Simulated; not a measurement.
**Trial structures of Ta₂Si₂O: starts and ends**

Theory: DFT PBE, scalar-relativistic, plane waves, PAW. Settings: cutoff 420 eV, Γ-centred meshes spaced at most about 0.3 Å⁻¹, and about 0.25 Å⁻¹ or finer for metals (2π included), Gaussian smearing. No spin polarisation in the final relaxations.

Each guess was relaxed in cell and atoms at zero pressure, within the symmetry of its start. These are static total energies at zero pressure. Coordination counts Si or Ta atoms around O (for each partner element, those within 1.25 times its shortest distance or 1.15 times the sum of covalent radii, where it is the nearest in units of that sum or under 1.3; a plus sign parts groups by distance over the sum of covalent radii; the shortest distance is added where it exceeds 1.18 times the sum of covalent radii).

```tsv
guess	made from	start group	V start (Å³/atom)	end group	V end (Å³/atom)	coordination at the end	gap on mesh (eV)	E over the lowest end (meV/atom)
1	random cell	P6/mmm	17.5	P6/mmm	18.5	O 2	0	30
2	random cell	R-3m	17.8	R-3m	14.4	O 6	0	100
3	random cell	P4mm	16.4	P4mm	14.5	O 1+4	0	0
4	YGe2Rh2 type	I4/mmm	14.0	?	?	?	?	?
5	La2ZnNi2 type	Immm	15.5	Immm	14.5	O 8 from 2.8 Å	0	396
6	SmGe2Ru2 type	I4/mmm	14.2	I4/mmm	16.5	O 2+8	0	631
```

Guess 4 as it starts:

```cif
data_structure
_symmetry_space_group_name_H-M 'I4/mmm'
_symmetry_Int_Tables_number 139
_cell_length_a 3.8338
_cell_length_b 3.8338
_cell_length_c 9.5374
_cell_angle_alpha 90.000
_cell_angle_beta 90.000
_cell_angle_gamma 90.000
_cell_volume 140.18
loop_
_atom_site_label
_atom_site_type_symbol
_atom_site_symmetry_multiplicity
_atom_site_Wyckoff_symbol
_atom_site_fract_x
_atom_site_fract_y
_atom_site_fract_z
_atom_site_occupancy
Ta1 Ta 4 e 0.00000 0.00000 0.37800 1
Si1 Si 4 d 0.00000 0.50000 0.25000 1
O1 O 2 a 0.00000 0.00000 0.00000 1
```

Task: Fill in the missing row: what does this guess relax into, and where does it rank?

Result: It ends in space group I4/mmm (No. 139), with a = 3.282 Å, c = 13.703 Å, 14.8 Å³/atom and no gap. It lies 0.44 eV/atom over the lowest end, above guess 5 and below guess 6. Counting Si or Ta atoms around O, this end has O 8 and the lowest (guess 3) has O 1+4. This end and the lowest (guess 3) both hold Si–Si nets.

```yaml
crystal:
  lattice:
    - [-1.64121, 1.64121, 6.85151]
    - [1.64121, -1.64121, 6.85151]
    - [1.64121, 1.64121, -6.85151]
  atoms:
    - { symbol: Ta, position: [0.39610, 0.39610, 0.00000] }
    - { symbol: Ta, position: [0.60390, 0.60390, 0.00000] }
    - { symbol: Si, position: [0.75000, 0.25000, 0.50000] }
    - { symbol: Si, position: [0.25000, 0.75000, 0.50000] }
    - { symbol: O, position: [0.00000, 0.00000, 0.00000] }
```

Formation energies are uncorrected and refer to the elements' standard structures at the same level (O₂ as a molecule).

Task: Is the lowest end bound against the elements?

Result: Yes: its formation energy is −0.48 eV/atom. Whether it is stable depends on the other phases of the system, which aren't compared here.

These runs have no spin–orbit coupling, which can matter for Ta. Cells relaxed within their symmetry can be saddle points. A lower structure may well exist outside this small set. Some types were kept out of the candidates beforehand, so the set may lack a known form.

Timing: 6 of the runs behind this (PBE cell relaxation; inputs of 5 atoms) took 20 to 85 s of wall time each (median 53 s), on one thread of Intel Xeon 6975P-C (Granite Rapids). Launch command: `dft run input.yaml --threads 1 --pin off --max-ram 2560MiB --backend cpu --events-out ev --progress --plain --runs-dir out`. The hosts were shared, and the program was a development build.
